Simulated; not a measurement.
Computed with DFT PBE, scalar-relativistic, plane waves, PAW. Settings: cutoff 420 eV, Γ-centred meshes spaced at most about 0.3 Å⁻¹, and about 0.25 Å⁻¹ or finer for metals (2π included), Gaussian smearing. No spin polarisation.

All energies are static (0 K, no zero-point motion).

Two relaxed structures of Zr2F3:

1.

```yaml
crystal:
  lattice:
    - [3.00452, 0.00000, 0.00000]
    - [-1.50226, 2.60199, 0.00000]
    - [0.00000, 0.00000, 9.85054]
  atoms:
    - { symbol: Zr, position: [0.66667, 0.33333, 0.80632] }
    - { symbol: Zr, position: [0.33333, 0.66667, 0.19368] }
    - { symbol: F, position: [0.00000, 0.00000, 0.00000] }
    - { symbol: F, position: [0.66667, 0.33333, 0.34248] }
    - { symbol: F, position: [0.33333, 0.66667, 0.65752] }
```

2.

```yaml
crystal:
  lattice:
    - [2.98057, 0.00000, 0.00000]
    - [0.00000, 5.03533, 0.00000]
    - [0.00000, 0.00000, 7.61520]
  atoms:
    - { symbol: Zr, position: [0.50000, 0.00000, 0.77486] }
    - { symbol: Zr, position: [0.50000, 0.00000, 0.22514] }
    - { symbol: F, position: [0.50000, 0.75404, 0.00000] }
    - { symbol: F, position: [0.50000, 0.24596, 0.00000] }
    - { symbol: F, position: [0.50000, 0.00000, 0.50000] }
```

**Question.** Which would you expect to be lower, and how large is the difference?

**Answer.** Cell 1 is lower, by 237 meV/atom. Cell 1 has space group P-3m1 (No. 164), 15.4 Å³/atom and no gap on its mesh; cell 2 has space group Pmmm (No. 47), 22.9 Å³/atom and no gap. Counting F atoms around Zr (those within 1.25 times the shortest such distance or 1.15 times the sum of covalent radii, 1.27 where that leaves under three; a plus sign parts nearer from farther groups), cell 1 has Zr 3+3 and cell 2 has Zr 3. In cell 1, Zr has 3 F at 2.27 Å, 3 F at 2.58 Å and 6 Zr at 3.00 Å; around F on a site of symmetry -3m lie 6 Zr at 2.58 Å and 6 F at 3.00 Å; around F on a site of symmetry 3m lie 3 Zr at 2.27 Å. In cell 2, Zr is surrounded by 3 F at 2.09–2.12 Å and 2 Zr at 2.98 Å; F on a site of symmetry m2m has 2 Zr at 2.12 Å; around F on a site of symmetry mmm lie 2 Zr at 2.09 Å. Both come from invented guesses.

Weakly bound directions are ill-defined at this level, which has no dispersion term (P-3m1, Pmmm), and this can change margins and order among such cells. In P-3m1, Pmmm an odd number of electrons in the primitive cell allows no gap without spin; a larger cell or a magnetic state could open one. A magnetic state wasn't ruled out in cells without spin, among them P-3m1, Pmmm. Cells relaxed within their symmetry can be saddle points.
